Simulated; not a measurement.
input.yaml

```yaml
crystal:
  lattice:
    - [-1.5737014908, 1.5737014908, 1.5737014908]
    - [1.5737014908, -1.5737014908, 1.5737014908]
    - [1.5737014908, 1.5737014908, -1.5737014908]
  atoms:
    - { symbol: Ti, position: [0.0, 0.0, 0.0] }
hamiltonian:
  xc: revpbe
  pseudopotentials:
    kind: paw
    paw:
      Ti: "pseudopotentials/Ti.paw"
basis:
  ecutwfc: 420
  fft_grid_basis: typed
kpoints:
  mp_grid: { grid: [15, 15, 15], shift: [0, 0, 0] }
magnetization:
  spin_polarized: false
scf:
  occupations: { method: fermi_dirac, width: 0.1 }
  lower_state_search: "off"
output:
  stress: true
```

Output

```
Engine: dft, x86_64-unknown-linux-gnu
Pseudopotentials: kind: paw
Pseudopotential: Ti, paw, valence charge 12, recommended cutoff 420 eV (normal) 
Functional definition: revPBE
  parameter kappa = 1.245
  parameter beta = 0.06672455060314922
  exchange = pbe_x(kappa = kappa, mu = beta*pi^2/3)
  correlation = pbe_c(beta = beta)
Crystal: 1 atoms, lattice volume = 15.589 Å³
Basis set: ecut = 420 eV, 321 PW (Γ)
Bands: 10, of which v1, the nominal top of the filled ones, is band 6 counted from 1 (5 counted from 0)
Symmetry: 48 space group operations
Space group: Im-3m (ITA 229), of the structure as read, at distance tolerance 2.5e-5 Å
k-points: 120 of 3375
Non-local potential: Ti, projectors of the file, l = 0: 3, l = 1: 2, l = 2: 3, l = 3: 1
PAW form: soft (Blöchl's): semilocal exchange-correlation on the pseudo side does not see the compensation charge
PAW frozen core: Ti, regenerated for the run's functional, and the local potential with it (the file was generated under x = pbe(κ = 0.804, μ = 0.2195149727645171), c = pbe(β = 0.06672455060314922))
PAW one-centre angular grid: Ti, 590 points (default); XC on 64 Gauss nodes
Initial density: superposition of atomic densities (neutral atoms: chi_scale 0, normalization atom), corrected by the library's trained network
Initial wavefunctions: pseudopotential atomic-orbital guess
Functional: x = revpbe(κ = 1.245, μ = 0.2195149727645171), c = pbe(β = 0.06672455060314922)
SCF iter   1: F=—  HF=-2502.616537 eV  |F-HF|=—  |Δ(HF+E_count)|=         —  Δρ=2.65e-3  dr2=6.27e-4  ethr=1.77e-3  ⟨swp⟩=4.4  Hψ=6280  notcnv=0
SCF iter   2: F=—  HF=-2502.616437 eV  |F-HF|=—  |Δ(HF+E_count)|=   1.01e-4  Δρ=1.11e-3  dr2=6.42e-5  ethr=5.23e-6  ⟨swp⟩=2.1  Hψ=2888  notcnv=0
SCF iter   3: F=—  HF=-2502.616475 eV  |F-HF|=—  |Δ(HF+E_count)|=   3.86e-5  Δρ=5.92e-4  dr2=8.55e-6  ethr=5.35e-7  ⟨swp⟩=2.2  Hψ=1849  notcnv=0
SCF iter   4: F=—  HF=-2502.616510 eV  |F-HF|=—  |Δ(HF+E_count)|=   3.50e-5  Δρ=1.01e-4  dr2=3.57e-7  ethr=7.12e-8  ⟨swp⟩=2.9  Hψ=1952  notcnv=0
iter 5 did not close the SCF: its close was put off for the readings that it lacked (scf_convergence_deferred on its scf_iter line)
SCF iter   5: F=-2502.616511 eV  HF=-2502.616511 eV  |F-HF|=4.03e-9  |Δ(HF+E_count)|=   8.99e-7  Δρ=8.67e-6  dr2=3.65e-9  ethr=2.98e-9  ⟨swp⟩=2.8  Hψ=1819  notcnv=0
SCF iter   6: F=-2502.616511 eV  HF=-2502.616511 eV  |F-HF|=4.09e-12  |Δ(HF+E_count)|=   5.20e-9  Δρ=4.03e-7  dr2=1.43e-11  ethr=3.04e-11  ⟨swp⟩=1.4  Hψ=3738  notcnv=0
SCF 1 converged in 6 iterations: F = -2502.616511 eV  dr2 = 1.43e-11
SCF converged after 6 iterations
Free energy (F): -2502.616511 eV
Harris-Foulkes:  -2502.616511 eV  (|F-HF|=4.09e-12)
Internal energy: -2502.550135 eV  (E = F + TS)
E sigma→0 (E₀):  -2502.583323 eV
Entropy (-TS):   -0.066376 eV (-66.376 meV/atom)
Fermi energy:    14.971062 eV
--- Per-component energies (eV) ---
  E_band       = -133.445844
  E_kinetic    = 275.838908
  E_local      = -753.105718  (includes V_loc(G=0)·N_el)
  E_nonlocal   = 7.992968
  E_hartree    = 315.379918
  E_xc         = -98.519272
  E_vxc        = -123.186460  (∫ρ·V_xc dr)
  E_paw        = -1051.312714  (= ΣΔE_a)
  E_vpaw       = -171.745593  (= ΣTr[D̂ρ^β])
  E_aug_tail   = 0.000116  (compensation charges beyond the density's cutoff)
  E_ewald      = -1198.786545
  E_core_change = -0.037795  (= ΣΔE_core)
  E_smearing   = -0.066376  (= −TS)
  E_closure    = 0.000000  (closes the sum)
  Σ components = -2502.616511   (vs F -2502.616511, Δ=0.00e0)
--- Stress (GPa, compression-positive) ---
       15.908759       0.000000      -0.000000
        0.000000      15.908759       0.000000
        0.000000       0.000000      15.908759
  P = ⅓ Tr σ = 15.9088 GPa (159.088 kbar)
```

Command:

```sh
dft run input.yaml --threads 2 --pin off --max-ram 5120MiB --backend cpu --events-out ev --progress --plain --runs-dir out
```

On 2 threads of AMD EPYC 7R43 64-Core Processor (Zen 3) (shared host) this took about 1.1 s of wall time and 1.7 s of CPU time.
